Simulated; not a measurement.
Method: PBE, no spin polarisation; PAW, plane waves to 420 eV, 5×5×3 (shifted by 0.5, 0.5, 0.5 steps) mesh, cold occupations (width 0.2927 eV), atoms fixed.

Computed maps in the lattice plane spanned by a (left to right, 3.91 Å, 12 points from zero) and c (bottom to top, 5.58 Å, 17 points from zero), 88° apart, at height 0.993 along b. The fields are smooth PAW ones with compensation charges, not the true ones near nuclei.

Valence density. Digits on a logarithmic scale: 0 up to 0.03 e/Å³, each further digit a factor of 1.6, 9 from 1.3 e/Å³ up:
```
999865445799
999765555689
887666655568
766566665566
876556666678
997555556899
998654556999
999644456999
998544456899
996544455799
765444555567
554445555555
554445555445
665544444556
997654444579
999754445699
999854445799
```

ELF. Ten even steps from '0' (0.16) to '9' (0.78):
```
997211111169
874122221136
221233222111
211223322211
211222332112
741122222257
983111121489
984100111599
972000111379
630011121136
000122222100
011222322210
001223322211
000122222100
542111111014
986210000148
998311000169
```

**Question.** The cell is BiRh. Which atoms lie within 0.2 Å of this plane, and where (fractions of a and c)?

**Answer.** Rh at (0.02, 0.98), Rh at (0.96, 0.54). The whole cell:
```
Rh Bi
1.0
     3.90648   -0.09926    0.05876
    -2.03920    3.50760    0.02893
     0.08128    0.09313    5.58134
Rh Bi
2 2
Direct
  0.01504 0.99338 0.98210
  0.96366 0.01723 0.53758
  0.30121 0.61567 0.27697
  0.66568 0.32687 0.74604
```

Origin: a strained cell with displaced atoms, so it need not be a known compound. Caveats: the k mesh is coarse if the cell is a metal; atoms or cell far from equilibrium; wide smearing.

Timing: the run behind this (4 atoms in its input) took 41 s (wall time) on 2 threads (processor not recorded). The program was a development build.
